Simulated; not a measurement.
The calculation used DFT PBE, scalar-relativistic, plane waves, PAW. All cells share a 420 eV cutoff and Γ-centred k meshes spaced about 0.3 Å⁻¹ or finer (0.25 for metals, 2π included). No spin polarisation in the final relaxations.

All energies are static (0 K, no zero-point motion). All come from trial cells, and lower structures may exist.

Problem. Order these relaxed structures of Sn4Se3 by energy, lowest first, with the energy over the lowest of them.
A.

```xyz
7
Lattice="6.0240 0.0000 0.0000 0.0000 6.0240 0.0000 0.0000 0.0000 6.0240" Properties=species:S:1:pos:R:3 pbc="T T T"
Sn    4.1971    4.1971    4.1971
Sn    1.8269    1.8269    4.1971
Sn    1.8269    4.1971    1.8269
Sn    4.1971    1.8269    1.8269
Se    0.0000    0.0000    3.0120
Se    3.0120    0.0000    0.0000
Se    0.0000    3.0120    0.0000
```

B.

```xyz
14
Lattice="4.2855 0.0000 0.0000 0.0000 4.2855 0.0000 0.0000 0.0000 21.7602" Properties=species:S:1:pos:R:3 pbc="T T T"
Sn    2.1427    2.1427    0.0000
Sn    0.0000    0.0000    0.0000
Sn    2.1427    0.0000    6.1318
Sn    2.1427    0.0000   12.3147
Sn    2.1427    0.0000   18.5189
Sn    0.0000    2.1427    3.2413
Sn    0.0000    2.1427    9.4455
Sn    0.0000    2.1427   15.6284
Se    2.1427    0.0000    9.4784
Se    2.1427    0.0000    3.3208
Se    2.1427    0.0000   15.6715
Se    0.0000    2.1427    6.0887
Se    0.0000    2.1427   12.2818
Se    0.0000    2.1427   18.4394
```

C.

```xyz
14
Lattice="-4.5702 4.5702 4.5702 4.5702 -4.5702 4.5702 4.5702 4.5702 -4.5702" Properties=species:S:1:pos:R:3 pbc="T T T"
Sn    1.6968    6.2670   -1.6968
Sn   -1.6968    1.6968    6.2670
Sn    0.5883    0.5883    0.5883
Sn    6.2670   -1.6968    1.6968
Sn    0.5883   -0.5883    3.9819
Sn    2.8734    2.8734    2.8734
Sn    3.9819    0.5883   -0.5883
Sn   -0.5883    3.9819    0.5883
Se    0.0000    2.2851    3.4276
Se    6.8553    1.1425    0.0000
Se    1.1425    0.0000    6.8553
Se    0.0000    6.8553    1.1425
Se    3.4276    0.0000    2.2851
Se    2.2851    3.4276    0.0000
```

D.

```xyz
7
Lattice="2.0264 1.1699 13.6022 -2.0264 1.1699 13.6022 0.0000 -2.3399 13.6022" Properties=species:S:1:pos:R:3 pbc="T T T"
Sn    0.0000    0.0000    5.6385
Sn    0.0000    0.0000   35.1682
Sn    0.0000    0.0000   29.0789
Sn    0.0000    0.0000   11.7279
Se    0.0000    0.0000   17.3722
Se    0.0000    0.0000   23.4345
Se    0.0000    0.0000    0.0000
```

Solution. B (0 meV/atom), D (47 meV/atom), A (107 meV/atom), C (123 meV/atom). Forms: B P4/nmm; D R-3m; A P-43m; C I-43d. Counting Se atoms around Sn (those within 1.25 times the shortest such distance or 1.15 times the sum of covalent radii; a plus sign parts nearer from farther groups; the shortest distance is added where it exceeds 1.18 times the sum of covalent radii; a slash parts the counts of unlike sites): B has Sn 4 from 4.0 Å/5/5+1; D has Sn 3/6; A has Sn 3; C has Sn 3+3.

Cells relaxed within their symmetry can be saddle points. Some candidate types were left out of the draw beforehand, so a known form may be missing.

Cost: 8 of the runs behind this (PBE cell relaxation; inputs of 7 to 14 atoms) took 68 s to 24 min of wall time each (median 5 min), on one thread of Intel Xeon at 2.5 GHz (Skylake/Cascade Lake). Launch command: `dft run input.yaml --threads 1 --pin off --max-ram 2560MiB --backend cpu --events-out ev --progress --plain --runs-dir out`. The hosts were shared with other jobs. The program was a development build.
